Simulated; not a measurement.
Level of theory: DFT, PBE, scalar-relativistic, no spin polarisation; plane waves to 420 eV with PAW datasets, 10×10×10 k-mesh, Gaussian smearing of 0.05 eV; PAW files: the program's generated set soft_2.

A crystal of composition XSe, relaxed at this level of theory, gives this pattern between 10° and 80°.

Cu Kα1 powder pattern (kinematic, no thermal factors).
| 2θ (°) | relative intensity |
| --- | --- |
| 22.70 | 100 |
| 26.27 | 6 |
| 37.49 | 76 |
| 44.28 | 50 |
| 46.36 | 2 |
| 54.06 | 13 |
| 59.38 | 21 |
| 61.08 | 2 |
| 67.65 | 27 |
| 72.37 | 16 |
| 79.99 | 8 |

Which lattice and cell does the pattern come from?

Cubic, space group F-43m (No. 216), a = 6.779 Å, b = 6.779 Å, c = 6.779 Å, α = 90.00°, β = 90.00°, γ = 90.00°. The line positions fix the lattice at most, not the space group, and lines under 1 % of the strongest aren't listed; this is the group of the computed cell.

A compound XSe has these computed properties.

| Property | Result |
| --- | --- |
| Band gap | zero (metallic) |
| Density of states at the Fermi level | 1.1 states/(eV·atom) |
| Bader charges | X 1.41; Se -1.40 e |
| f electrons (orthogonalised atomic orbitals) | X 0.20 |
| Formation energy from the elements (0 K, uncorrected) | -1.46 eV/atom |
| Bulk modulus (Birch–Murnaghan) | 42 GPa |
| Pressure derivative B0′ | 4.8 |

Sites: X on 4a, Se on 4d.

Which element is X?
A. Pr
B. Ba
C. Ce
D. La

D. X is La, so the compound is LaSe.

The start was a prototype's sites filled with these elements. The Crystallography Open Database lists the compound in space group Fm-3m (rock salt), so this is a trial structure.

Scalar-relativistic only: spin–orbit splittings of the heavy atoms' levels are missing. The cell is a metal with an odd number of electrons, and spin polarisation wasn't tried.

Timing: 8 of the runs behind this (PBE single point; inputs of 2 atoms) took 4.2 to 31 s of wall time each (median 5.7 s), on 2 threads of Arm Neoverse V2. Launch command: `dft run input.yaml --threads 2 --pin off --max-ram 2662MiB --backend cpu --events-out ev --progress --plain --runs-dir out`. The hosts were shared with other jobs. The program was a development build.
